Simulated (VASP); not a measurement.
# Si: GW band gap, scheme by scheme

Si, Fd-3m (no. 227), 2 atoms in the cell. PBE, GW; PAW potentials Si_GW (PBE set).

| GW scheme | Iterations | Frequency points | Quasiparticle gap on the mesh (eV) | Gap of the starting point on the mesh (eV) | Quasiparticle gap at the zone centre (eV) | Starting gap at the zone centre (eV) | Correction of the gap between the band edges on the mesh (eV) | Time (s) |
|---|---|---|---|---|---|---|---|---|
| G0W0 low-scaling | 1 | 12 | 1.19 | 0.71 | 3.17 | 2.54 | 0.48 | 363 |
| G0W0 | 1 | 48 | 1.23 | 0.71 | 3.21 | 2.54 | 0.52 | 24 |
| evGW | 4 | 48 | 1.38 | 0.71 | 3.40 | 2.54 | 0.67 | 107 |
| QSGW | 5 | 48 | 1.62 | 0.71 | 3.68 | 2.54 | 0.91 | 283 |

Limits: the gaps are those between levels on the mesh, so a band edge that lies off it isn't seen.

## Input of the first row

INCAR.step1:
```
SYSTEM = Si
PREC = Accurate ; ENCUT = 300
ISMEAR = 0 ; SIGMA = 0.05
LASPH = .TRUE. ; LREAL = .FALSE.
GGA = PE ; ALGO = Normal
EDIFF = 1E-8 ; NELM = 150
LWAVE = .TRUE. ; LCHARG = .FALSE.
KPAR = 4
```

INCAR.step2, as INCAR.step1 but for:
```
- ALGO = Normal
- NELM = 150
+ ALGO = Exact
+ NELM = 1
+ ISTART = 1
+ NBANDS = 188
+ LOPTICS = .TRUE.
```

INCAR.step3:
```
SYSTEM = Si
PREC = Accurate ; ENCUT = 300
ISMEAR = 0 ; SIGMA = 0.05
LASPH = .TRUE. ; LREAL = .FALSE.
GGA = PE ; ALGO = G0W0R
NBANDS = 188 ; NBANDSGW = 8
ENCUTGW = 160 ; NOMEGA = 12
PRECFOCK = Fast ; ISTART = 1
LWAVE = .FALSE. ; LCHARG = .FALSE.
MAXMEM = 1800 ; LFOCKSTD = .TRUE.
```

KPOINTS:
```
k-points
0
Gamma
  4 4 4
```

POSCAR:
```
Si
1.0
    0.0000000000      2.7218511865      2.7218511865
    2.7218511865      0.0000000000      2.7218511865
    2.7218511865      2.7218511865      0.0000000000
Si
2
Direct
    0.5000000000      0.5000000000      0.5000000000
    0.7500000000      0.7500000000      0.7500000000
```

Commands (each step's output is kept before the next begins):
```
cat potpaw_PBE.64/Si_GW/POTCAR > POTCAR
cp INCAR.step1 INCAR
mpirun -np 4 vasp_std > vasp.out
cp INCAR.step2 INCAR
mpirun -np 4 vasp_std > vasp.out
cp INCAR.step3 INCAR
mpirun -np 4 vasp_std > vasp.out
```

Changes of the last row against the first:
```
(step 3)
- ALGO = G0W0R
- NBANDSGW = 8
- NOMEGA = 12
- MAXMEM = 1800
- LFOCKSTD = True
+ ALGO = QPGW
+ NBANDSGW = 14
+ NOMEGA = 48
+ NELMGW = 5
+ LOPTICS = True
+ LPEAD = True
+ KPAR = 4
```

VASP 6.6.1 took 363 s on 4 cores (AMD EPYC 7R13 (Zen 3)), a shared host.
